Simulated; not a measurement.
ZrS₂ in the CdI2-type structure, relaxed with r2SCAN+rVV10 in a plane-wave code. The symmetry is P-3m1 (No. 164, trigonal); conventional cell a = 3.674 Å, c = 5.857 Å, 22.83 Å³ an atom. Zr is surrounded by 6 S at 2.57 Å; S is surrounded by 3 Zr at 2.57 Å.

The axes x, y and z are those of this cell:
```
CELL_PARAMETERS angstrom
3.67440 0.00000 0.00000
-1.83720 3.18212 0.00000
0.00000 0.00000 5.85686
ATOMIC_POSITIONS crystal
Zr 0.00000 0.00000 0.00000
S 0.33333 0.66667 0.24623
S 0.66667 0.33333 0.75377
```

Unstrained: The PBE gap is indirect, 0.877 eV (k = (-0.089, 0.042, 0) to L), below the direct gap of 1.502 eV at Γ. The r2SCAN gap is indirect, 1.181 eV (k = (-0.089, 0.042, 0) to L), below the direct gap of 1.811 eV at Γ. HSE06 gives an indirect gap of 1.666 eV, from k = (-0.089, 0.042, 0) to L; the least direct gap is 2.381 eV at Γ. Meshes: PBE 12×12×4, r2SCAN 12×12×4, HSE06 6×6×4. Strains are changes of length per length, and xy shears are angles. After each strain the atoms were relaxed again with r2SCAN+rVV10 within the symmetry that the strain leaves, so tilts or polar shifts that break it weren't tested; points keep the names that they have in the unstrained zone. (Simulation; spin polarisation is off.)

(1) Estimate what isotropic -1.0 % on every length does to the gap.

(2) Estimate what xy shear, engineering strain (angle) -5.0 % does to the gap.

(3) Estimate what isotropic +1.5 % on every length does to the gap.

(4) Estimate what epitaxial -5.0 % in the xy plane, free normal strain +2.13 % does to the gap.

(5) Apply uniaxial -0.5 % along x, other directions held. How far does the gap move, against the unstrained cell?

(6) Order the strained cells by their HSE06 gap, smallest first.
A. isotropic -1.0 % on every length
B. epitaxial -5.0 % in the xy plane
C. uniaxial -0.5 % along x, other directions held
D. isotropic +1.5 % on every length
E. xy shear, engineering strain (angle) -5.0 %

Results:

(1) PBE: the gap goes from 0.877 to 0.757 eV (-0.120 eV); the edges go from (-0.089, 0.042, 0) → L to (-0.068, 0.031, 0) → L. r2SCAN: the gap goes from 1.181 to 1.059 eV (-0.122 eV); the edges go from (-0.089, 0.042, 0) → L to (-0.068, 0.031, 0) → L. HSE06: the gap goes from 1.666 to 1.529 eV (-0.137 eV); the edges go from (-0.089, 0.042, 0) → L to (-0.068, 0.031, 0) → L.

(2) PBE: the gap goes from 0.877 to 0.777 eV (-0.100 eV); the L points, equivalent before, split by 159 meV, and the conduction bottom lies at those like (1/2, 1/2, 1/2); the edges go from (-0.089, 0.042, 0) → L to (-0.073, -0.021, -0.005) → L. r2SCAN: the gap goes from 1.181 to 1.073 eV (-0.108 eV); the L points, equivalent before, split by 169 meV, and the conduction bottom lies at those like (1/2, 1/2, 1/2); the edges go from (-0.089, 0.042, 0) → L to (-0.073, -0.021, -0.005) → L. HSE06: the gap goes from 1.666 to 1.549 eV (-0.117 eV); the L points, equivalent before, split by 187 meV, and the conduction bottom lies at those like (1/2, 1/2, 1/2); the edges go from (-0.089, 0.042, 0) → L to (-0.073, -0.021, -0.005) → L.

(3) PBE: the gap goes from 0.877 to 1.030 eV (+0.153 eV); the edges go from (-0.089, 0.042, 0) → L to Γ–K (0.17) → L. r2SCAN: the gap goes from 1.181 to 1.336 eV (+0.155 eV); the edges go from (-0.089, 0.042, 0) → L to Γ–K (0.17) → L. HSE06: the gap goes from 1.666 to 1.840 eV (+0.174 eV); the edges go from (-0.089, 0.042, 0) → L to Γ–K (0.17) → L.

(4) PBE: the gap goes from 0.877 to 0.318 eV (-0.559 eV); the edges go from (-0.089, 0.042, 0) → L to (0, 0, -0.003) → L. r2SCAN: the gap goes from 1.181 to 0.617 eV (-0.564 eV); the edges go from (-0.089, 0.042, 0) → L to Γ → L. HSE06: the gap goes from 1.666 to 1.032 eV (-0.634 eV); the edges go from (-0.089, 0.042, 0) → L to Γ → L.

(5) PBE: the gap goes from 0.877 to 0.849 eV (-0.028 eV). r2SCAN: the gap goes from 1.181 to 1.152 eV (-0.029 eV). HSE06: the gap goes from 1.666 to 1.633 eV (-0.033 eV); the L points, equivalent before, split by 16 meV, and the conduction bottom lies at those like (0, 1/2, 1/2).

(6) B (1.03 eV), A (1.53 eV), E (1.55 eV), C (1.63 eV), D (1.84 eV).

Where an edge lies off the special points, it is a point of the mesh or the k point where a search put PBE's edge or least direct gap, reused for the other functionals, whose own edges may lie a little apart.

Coordinates of k points refer to the reciprocal vectors of the primitive cell of the runs.

The meshes of the hybrids are coarse, so their gaps aren't converged to the digits shown.

Wall times with 3 atoms in the input: PBE single point (6 runs), 1.6 to 6.8 s each; r2SCAN single point (6 runs), 3.5 to 14 s each; HSE06 single point (6 runs), 56 s to 1.8 min each. They ran on 2 threads of Intel Xeon Platinum 8488C (Sapphire Rapids). Launch command: `dft run input.yaml --threads 2 --pin off --max-ram 2211MiB --backend cpu --events-out ev --progress --plain --runs-dir out`. Each time covers all that its run computed. The hosts were shared, so the times are rough. The program was a development build.
